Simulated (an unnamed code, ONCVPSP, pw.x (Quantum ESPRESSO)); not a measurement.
**pw.x on diamond Si: one setting changed**

Potential: optimised norm-conserving Vanderbilt (ONCV), ONCVPSP 4.0.1.1 (patched build), PBE; core [Ne], reference 3s2 3p2; waves: 3s: rc 1.85 bohr, ncon 4, nbas 8, qcut 4 1/bohr, 2 projectors, debl 0.8 Ha; 3p: rc 2.20 bohr, ncon 4, nbas 7, qcut 4 1/bohr, 2 projectors, debl 3.9 Ha; d scattering state at 0.16 Ha: rc 2.64 bohr, ncon 4, nbas 8, qcut 4.1 1/bohr, 2 projectors, debl 3.1 Ha; local part: polynomial inside 1.70 bohr (lpopt 5, dvloc0 3 Ha); core correction: Teter function, fcfact 4, rcfact 1.1.

The reference run (k-mesh 8³, cutoffs 55/220 Ry, Fermi–Dirac 0.01 Ry, mixing_beta 0.4, conv_thr 1e-9, no spin) gives 0.10 GPa at 20.463 Å³/atom, where all-electron LAPW gives -0.05 GPa. This run, with its own iteration cap, changes tot_charge to 3, a wrong or extreme entry chosen on purpose.

```
&control
  calculation='scf', prefix='x', pseudo_dir='./', outdir='./tmp', tstress=.true., disk_io='none'
/
&system
  ibrav=0, nat=2, ntyp=1, ecutwfc=55, ecutrho=220, nbnd=11,
  occupations='smearing', smearing='fd', degauss=0.01, tot_charge=3
/
&electrons
  conv_thr=1e-09, mixing_beta=0.4, electron_maxstep=70
/
ATOMIC_SPECIES
Si 1.0 Si.UPF
CELL_PARAMETERS angstrom
  0.00000000 2.73520428 2.73520428
  2.73520428 0.00000000 2.73520428
  2.73520428 2.73520428 0.00000000
ATOMIC_POSITIONS crystal
Si 0.0000 0.0000 0.0000
Si 0.2500 0.2500 0.2500
K_POINTS automatic
8 8 8 0 0 0
```

```bash
pw.x < Si.scf.in > Si.scf.out
```

Problem. How does the run end?

Solution. It converges in 7 iterations; the free energy moves by -6.32 eV/atom and the pressure by -104.46 GPa. The cell is charged against a uniform background, so energy and pressure depend on the zero of the potential and are not those of the crystal.

```
Message from routine setup:
     using ibrav=0 with symmetry is DISCOURAGED, use correct ibrav instead
     lattice parameter (alat)  =       7.3098  a.u.
     unit-cell volume          =     276.1823 (a.u.)^3
     number of electrons       =         5.00
     number of Kohn-Sham states=           11
     kinetic-energy cutoff     =      55.0000  Ry
     charge density cutoff     =     220.0000  Ry
     scf convergence threshold =      1.0E-09
     Exchange-correlation= PBE
     number of k points=    29  Fermi-Dirac smearing, width (Ry)=  0.0100
     iteration #  1     ecut=    55.00 Ry     beta= 0.40
     total energy              =     -17.36338111 Ry
     estimated scf accuracy    <       0.04888947 Ry
     iteration #  2     ecut=    55.00 Ry     beta= 0.40
     total energy              =     -17.36193913 Ry
     estimated scf accuracy    <       0.01580865 Ry
     iteration #  3     ecut=    55.00 Ry     beta= 0.40
     total energy              =     -17.36228549 Ry
     estimated scf accuracy    <       0.00003577 Ry
     iteration #  4     ecut=    55.00 Ry     beta= 0.40
     c_bands:  1 eigenvalues not converged
     c_bands:  1 eigenvalues not converged
     total energy              =     -17.36229773 Ry
     estimated scf accuracy    <       0.00000715 Ry
     iteration #  5     ecut=    55.00 Ry     beta= 0.40
     total energy              =     -17.36229811 Ry
     estimated scf accuracy    <       0.00000005 Ry
     iteration #  6     ecut=    55.00 Ry     beta= 0.40
     total energy              =     -17.36229815 Ry
     estimated scf accuracy    <          4.1E-09 Ry
     iteration #  7     ecut=    55.00 Ry     beta= 0.40
     the Fermi energy is     3.3424 ev
!    total energy              =     -17.36229815 Ry
     estimated scf accuracy    <          1.2E-10 Ry
     smearing contrib. (-TS)   =      -0.00664831 Ry
     The total energy is F=E-TS. E is the sum of the following terms:
     one-electron contribution =       2.16960751 Ry
     hartree contribution      =       0.58396808 Ry
     xc contribution           =      -3.43437133 Ry
     ewald contribution        =     -16.67485410 Ry
     convergence has been achieved in   7 iterations
          total   stress  (Ry/bohr**3)                   (kbar)     P=    -1043.59
     Message from routine punch:
     Nothing written, as per user request (disk_io='none')
```

The run took about 16 s on one core of a shared host (Neoverse-N1, 64 threads, 124 GiB, load 57).

Quantum ESPRESSO was version 7.5.
